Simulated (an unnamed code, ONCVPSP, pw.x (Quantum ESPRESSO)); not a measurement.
## pw.x on fcc Si: one setting changed

Potential: optimised norm-conserving Vanderbilt (ONCV), ONCVPSP 4.0.1.1 (patched build), PBE; core [Ne], reference 3s2 3p2; waves: 3s: rc 1.90 bohr, ncon 4, nbas 8, qcut 2.9 1/bohr, 1 projector; 3p: rc 2.25 bohr, ncon 4, nbas 8, qcut 3 1/bohr, 2 projectors, debl 3.1 Ha; d scattering state at 0.1 Ha: rc 2.15 bohr, ncon 4, nbas 9, qcut 4.6 1/bohr, 2 projectors, debl 0.7 Ha; local part: polynomial inside 1.60 bohr (lpopt 2, dvloc0 0 Ha); core correction: Teter function fitted to the true core (icmod 2), fcfact 0.55.

The reference run (k-mesh 15³, cutoffs 110/440 Ry, Fermi–Dirac 0.01 Ry, mixing_beta 0.4, conv_thr 1e-9, no spin) gives 0.14 GPa at 14.425 Å³/atom, where all-electron LAPW gives 0.32 GPa. This run, with its own iteration cap, changes degauss to 0.02.

```
&control
  calculation='scf', prefix='x', pseudo_dir='./', outdir='./tmp', tstress=.true., disk_io='none'
/
&system
  ibrav=0, nat=1, ntyp=1, ecutwfc=110, ecutrho=440, nbnd=9,
  occupations='smearing', smearing='fd', degauss=0.02
/
&electrons
  conv_thr=1e-09, mixing_beta=0.4, electron_maxstep=50
/
ATOMIC_SPECIES
Si 1.0 Si.UPF
CELL_PARAMETERS angstrom
  0.00000000 1.93209559 1.93209559
  1.93209559 0.00000000 1.93209559
  1.93209559 1.93209559 0.00000000
ATOMIC_POSITIONS crystal
Si 0.0000 0.0000 0.0000
K_POINTS automatic
15 15 15 0 0 0
```

```bash
pw.x < Si.scf.in > Si.scf.out
```

**Question.** How does the run end?

**Answer.** It converges in 5 iterations; the free energy moves by -40.3 meV/atom and the pressure by +0.34 GPa. In a metal, with Fermi–Dirac smearing, F lies below its zero-width value by a term in the square of the width.

```
Message from routine setup:
     using ibrav=0 with symmetry is DISCOURAGED, use correct ibrav instead
     lattice parameter (alat)  =       5.1635  a.u.
     unit-cell volume          =      97.3447 (a.u.)^3
     number of electrons       =         4.00
     number of Kohn-Sham states=            9
     kinetic-energy cutoff     =     110.0000  Ry
     charge density cutoff     =     440.0000  Ry
     scf convergence threshold =      1.0E-09
     Exchange-correlation= PBE
     number of k points=   120  Fermi-Dirac smearing, width (Ry)=  0.0200
     iteration #  1     ecut=   110.00 Ry     beta= 0.40
     total energy              =     -10.13251945 Ry
     estimated scf accuracy    <       0.00438492 Ry
     iteration #  2     ecut=   110.00 Ry     beta= 0.40
     total energy              =     -10.13199682 Ry
     estimated scf accuracy    <       0.00127256 Ry
     iteration #  3     ecut=   110.00 Ry     beta= 0.40
     total energy              =     -10.13208184 Ry
     estimated scf accuracy    <       0.00000483 Ry
     iteration #  4     ecut=   110.00 Ry     beta= 0.40
     total energy              =     -10.13208294 Ry
     estimated scf accuracy    <       0.00000002 Ry
     iteration #  5     ecut=   110.00 Ry     beta= 0.40
     the Fermi energy is    10.7613 ev
!    total energy              =     -10.13208295 Ry
     estimated scf accuracy    <          7.3E-10 Ry
     smearing contrib. (-TS)   =      -0.00783867 Ry
     The total energy is F=E-TS. E is the sum of the following terms:
     one-electron contribution =       4.75438691 Ry
     hartree contribution      =       0.02983443 Ry
     xc contribution           =      -4.86256712 Ry
     ewald contribution        =     -10.04589850 Ry
     convergence has been achieved in   5 iterations
          total   stress  (Ry/bohr**3)                   (kbar)     P=        4.83
     Message from routine punch:
     Nothing written, as per user request (disk_io='none')
```

The run took about 21 s on one core of a shared host (Intel(R) Xeon(R) Platinum 8259CL CPU @ 2.50GHz, 96 threads, 755 GiB, load 25).

The version of Quantum ESPRESSO was 7.5.
